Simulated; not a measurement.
## Zn₃CdS₄ (I-42m)

Theory: DFT PBE, scalar-relativistic, plane waves, PAW.

Cutoff 420 eV; k points 8×8×8 on the computed 8-atom cell (Γ-centred); Gaussian smearing, width 0.02 eV; no spin polarisation.

The structure is relaxed at this level of theory with its symmetry kept, and needn't be the ground state of this composition.

```cif
data_structure
_symmetry_space_group_name_H-M 'I-42m'
_symmetry_Int_Tables_number 121
_cell_length_a 5.5683
_cell_length_b 5.5683
_cell_length_c 11.0882
_cell_angle_alpha 90.000
_cell_angle_beta 90.000
_cell_angle_gamma 90.000
_cell_volume 343.80
loop_
_atom_site_label
_atom_site_type_symbol
_atom_site_symmetry_multiplicity
_atom_site_Wyckoff_symbol
_atom_site_fract_x
_atom_site_fract_y
_atom_site_fract_z
_atom_site_occupancy
Zn1 Zn 4 d 0.00000 0.50000 0.25000 1
Zn2 Zn 2 b 0.50000 0.50000 0.00000 1
Cd1 Cd 2 a 0.00000 0.00000 0.00000 1
S1 S 8 i 0.26461 0.73539 0.13132 1
```

Q: Formation energy from the elements' standard states (uncorrected)?

A: -0.772 eV/atom.

Q: Kohn–Sham band gap?

A: 1.68 eV.

Q: Orbital (Löwdin) character of the top 1 eV of the valence band?

A: S 3p 89 %.

Q: Orbital (Löwdin) character of the lowest 1 eV of the conduction band?

A: Zn 4s 39 %, S 3s 25 %, Cd 5s 18 %, S 3p 17 %.

Q: Bulk modulus?

A: 65 GPa.

Q: Its pressure derivative?

A: 4.5.

Q: Bader charge by site (e)?

A: Zn (2 in the cell) 0.89, Zn (1 in the cell) 0.89, Cd (1 in the cell) 0.85, S (4 in the cell) -0.88.

The cell was found from a structure generator's guess, not taken from experiment. Kohn–Sham gaps at this level usually fall short of measured ones. Löwdin shares on free-atom orbitals overweight diffuse shells in the empty bands.

Wall times with 8 atoms in the input, where recorded: PBE cell relaxation, 19 s; PBE single point, 63 s. They ran on 4 threads of Intel Xeon Platinum 8375C (Ice Lake). Launch command: `dft run input.yaml --threads 4 --pin off --max-ram 8192MiB --backend cpu --events-out ev --progress --plain --runs-dir out`. This isn't a like-for-like benchmark. The hosts were shared with other jobs. The program was a development build.
